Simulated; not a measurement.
Method: DFT PBE, scalar-relativistic, plane waves, PAW. All cells share a 420 eV cutoff and Γ-centred k meshes spaced at most about 0.3 Å⁻¹ (about 0.25 or finer for metals, 2π included). No spin polarisation in the final relaxations.

Each of these unrelaxed guesses is relaxed in cell and atoms within its symmetry. A guess keeps its type if space group and coordination stay and the shape of the cell changes little (axis ratios within about 15 %, angles within 6°); the volume may change.

1. Zr3H

Space group P6_3/mmc (No. 194). a = 6.044 Å, b = 6.044 Å, c = 4.666 Å, α = 90.00°, β = 90.00°, γ = 120.00°
```json
{"atom": "Zr", "site": "6h", "symmetry": "mm2", "x": "0.1648", "y": "0.3295", "z": "0.2500"}
{"atom": "H", "site": "2d", "symmetry": "-6m2", "x": "0.3333", "y": "0.6667", "z": "0.7500"}
```

2. LaGe2I

Space group C2/m (No. 12). a = 8.964 Å, b = 5.549 Å, c = 5.472 Å, α = 90.00°, β = 112.33°, γ = 90.00°
```json
{"atom": "La", "site": "2a", "symmetry": "2/m", "x": "0.0000", "y": "0.0000", "z": "0.0000"}
{"atom": "Ge", "site": "4i", "symmetry": "m", "x": "0.6519", "y": "0.0000", "z": "0.2292"}
{"atom": "I", "site": "2c", "symmetry": "2/m", "x": "0.0000", "y": "0.0000", "z": "0.5000"}
```

3. Ir2Ru3

Space group R-3m:H (No. 166). a = 2.686 Å, b = 2.686 Å, c = 32.902 Å, α = 90.00°, β = 90.00°, γ = 120.00°
```json
{"atom": "Ru", "site": "6c", "symmetry": "3m", "x": "0.0000", "y": "0.0000", "z": "0.9000"}
{"atom": "Ru", "site": "3b", "symmetry": "-3m", "x": "0.6667", "y": "0.3333", "z": "0.8333"}
{"atom": "Ir", "site": "6c", "symmetry": "3m", "x": "0.3333", "y": "0.6667", "z": "0.9667"}
```

4. Na2C3

Space group Cm (No. 8). a = 5.896 Å, b = 3.410 Å, c = 7.927 Å, α = 90.00°, β = 90.25°, γ = 90.00°
```csv
atom,site,symmetry,x,y,z
Na,2a,m,0.0004,0.0000,0.6672
Na,2a,m,0.0004,0.0000,0.2797
C,2a,m,0.3326,0.0000,0.1387
C,2a,m,0.6668,0.0000,0.8257
C,2a,m,0.6688,0.0000,0.4637
```

5. Lu2GeSb

Space group P4/mmm (No. 123). a = 3.406 Å, b = 3.406 Å, c = 7.470 Å, α = 90.00°, β = 90.00°, γ = 90.00°
| atom | site | symmetry | x | y | z |
| --- | --- | --- | --- | --- | --- |
| Lu | 2g | 4mm | 0.0000 | 0.0000 | 0.7605 |
| Ge | 1c | 4/mmm | 0.5000 | 0.5000 | 0.0000 |
| Sb | 1d | 4/mmm | 0.5000 | 0.5000 | 0.5000 |

6. Sb3P2W

Space group P6/mmm (No. 191). a = 5.766 Å, b = 5.766 Å, c = 6.127 Å, α = 90.00°, β = 90.00°, γ = 120.00°
| atom | site | symmetry | x | y | z |
| --- | --- | --- | --- | --- | --- |
| Sb | 1a | 6/mmm | 0.0000 | 0.0000 | 0.0000 |
| Sb | 2d | -6m2 | 0.3333 | 0.6667 | 0.5000 |
| P | 2c | -6m2 | 0.3333 | 0.6667 | 0.0000 |
| W | 1b | 6/mmm | 0.0000 | 0.0000 | 0.5000 |

Question: Which guesses survive the relaxation?

Answer: Guesses 3, 5 and 6 keep their type.

```tsv
guess	kept	start group	end group	V start (Å³/atom)	V end	b/a and c/a, end over start	nearest neighbours start	nearest neighbours end
1	no	P6_3/mmc	P6_3/mmc	18.5	19.7	1.00, 0.54	H 12, Zr 12	H 6, Zr 2
2	no	C2/m	C2/m	31.5	40.4	1.17, 1.24	Ge 4, I 4, La 6	Ge 1, I 2, La 8
3	yes	R-3m	R-3m	13.7	14.1	1.00, 1.00	Ir 12, Ru 12	Ir 12, Ru 12
4	no	Cm	P-6m2	15.9	10.2	-	C 3/6, Na 6	C 3/12, Na 15
5	yes	P4/mmm	P4/mmm	21.7	23.7	1.00, 1.06	Ge 12, Lu 12, Sb 12	Ge 12, Lu 12, Sb 12
6	yes	P6/mmm	P6/mmm	29.4	20.9	1.00, 1.01	P 8, Sb 8, W 8	P 8, Sb 8, W 8
```

Neighbours count within 15 % of an atom's shortest distance; end groups are read at 0.02 Å (0.05 Å in metals).

Spin–orbit coupling, which can matter for I, Ir, Sb and W, is left out. A magnetic state wasn't ruled out in cells without spin, among them Na2C3 P-6m2, Sb3P2W P6/mmm. Cells relaxed within their symmetry can be saddle points.

In counts of neighbours, a slash parts the counts of unlike sites.

Timing: 6 of the runs behind this (PBE cell relaxation; inputs of 4 to 8 atoms) took 1.7 to 16 min of wall time each (median 3.7 min), on 1 to 4 threads of Intel Xeon at 2.5 GHz (Skylake/Cascade Lake) or Intel Xeon at 2.7 GHz. Launch command of the longest: `dft run input.yaml --threads 1 --pin off --max-ram 2560MiB --backend cpu --events-out ev --progress --plain --runs-dir out`. The hosts were shared, and the program was a development build.
